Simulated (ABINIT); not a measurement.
A run of ABINIT 10.8.3 (patched build) is set up as follows.

The input run.abi:

```
# Pseudopotentials
pp_dirpath "./"
pseudos "Co.GGA_PBE-JTH.xml, P.GGA_PBE-JTH.xml"

# Structure
structure "poscar:POSCAR"
natom 2

# Plane-wave basis
ecut 26.0
pawecutdg 48.0
pawxcdev 0

# k points
kptopt 1
ngkpt 10 10 9
nshiftk 1
shiftk 0.0 0.0 0.0

# Exchange and correlation
ixc 11

# Bands and occupations
nband 16
occopt 3
tsmear 0.05 eV

# Spin
nsppol 2
spinat
     0.0000000000     0.0000000000     2.0000000000
     0.0000000000     0.0000000000     0.0000000000

# SCF cycle
nstep 100
tolvrs 1.0e-9

# Output
iomode 3
prtwf 0
prteig 0
prtebands 0
prtden 1
prtvha 1
prtvclmb 1
prtpot 1
```

Contents of POSCAR:

```
CoP
1.0
    2.7391100000      0.0000000000      0.0000000000
    0.0000000000      2.7391100000      0.0000000000
    0.0000000000      0.0000000000      2.9604200000
Co P
1 1
Direct
    0.0000000000      0.0000000000      0.0000000000  Co
    0.5000000000      0.5000000000      0.5000000000  P
```

Potentials or basis: JTH PAW PBE v2.0.

The run is started by

```sh
$ abinit run.abi > log 2>&1
```

**Question.** What does it give for the site moments?

**Answer.** Co +0.43; P +0.00 μB.

**Question.** Estimate the pressure.

**Answer.** 0.1 GPa.

**Question.** Predict the band gap on the k mesh.

**Answer.** None (metal or under the smearing width).

**Question.** What does it give for the net moment?

**Answer.** 0.41 μB per cell.

Stress tensor (GPa, compression positive):
```
0.15 0.00 0.00
0.00 0.15 0.00
0.00 0.00 0.02
```

Caveat: a cell with one magnetic atom can't hold antiferromagnetic order, which such compounds often take.

Time and hardware: the PBE single point behind this (2 atoms in its input) took 2.1 min of wall time on one thread of Arm Neoverse V1. The host was shared with other jobs.
